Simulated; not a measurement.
Level of theory: DFT PBE, scalar-relativistic, plane waves, PAW. All cells share a 420 eV cutoff and Γ-centred k meshes spaced at most about 0.3 Å⁻¹ (about 0.25 or finer for metals, 2π included). No spin polarisation in the final relaxations.

All energies are static (0 K, no zero-point motion). All come from trial cells, and lower structures may exist.

**Question.** Order these relaxed structures of Tl₂B by energy, lowest first, with the energy over the lowest of them.
1. Space group Fm-3m (No. 225), cubic, a = 6.529 Å. Around Tl lie 4 B at 2.83 Å and 6 Tl at 3.26 Å; B has 8 Tl at 2.83 Å.
2. Space group R-3m (No. 166), trigonal, a = 3.975 Å, c = 15.422 Å. Tl is surrounded by 3 B at 2.61 Å, 6 Tl at 3.37–3.52 Å, 1 B at 3.90 Å and 6 Tl at 3.97 Å; B is surrounded by 6 Tl at 2.61 Å.
3. Space group P6_3/mmc (No. 194), hexagonal, a = 3.812 Å, c = 11.428 Å. Tl has 3 B at 2.57 Å, 1 Tl at 3.06 Å and 3 Tl at 3.45 Å; B has 6 Tl at 2.57 Å.
4. Space group Pn-3m (No. 224), cubic, a = 5.276 Å. Around Tl lie 2 B at 2.28 Å and 12 Tl at 3.73 Å; B is surrounded by 4 Tl at 2.28 Å.

**Answer.** 4 (0 meV/atom), 3 (108 meV/atom), 2 (140 meV/atom), 1 (222 meV/atom). Forms: 4 cuprite type, Pn-3m; 3 P6_3/mmc; 2 anti-cadmium chloride type, R-3m; 1 anti-fluorite type, Fm-3m. Counting B atoms around Tl (those within 1.25 times the shortest such distance or 1.15 times the sum of covalent radii, 1.27 where that leaves under three; the shortest distance is added where it exceeds 1.18 times the sum of covalent radii): cell 4 has Tl 2; cell 3 has Tl 3; cell 2 has Tl 3; cell 1 has Tl 4 from 2.8 Å. Even the lowest lies +0.84 eV/atom against the elements.

These runs have no spin–orbit coupling, which can matter for Tl. A magnetic state wasn't ruled out in cells without spin, among them R-3m, Fm-3m. Cells relaxed within their symmetry can be saddle points. Some candidate types were left out of the draw beforehand, so a known form may be missing.

Run times: 4 of the runs behind this (PBE cell relaxation; inputs of 3 to 6 atoms) took 9.7 to 48 s of wall time each, on one thread of Intel Xeon 6975P-C (Granite Rapids). Launch command: `dft run input.yaml --threads 1 --pin off --max-ram 2560MiB --backend cpu --events-out ev --progress --plain --runs-dir out`. The hosts were shared with other jobs. The program was a development build.
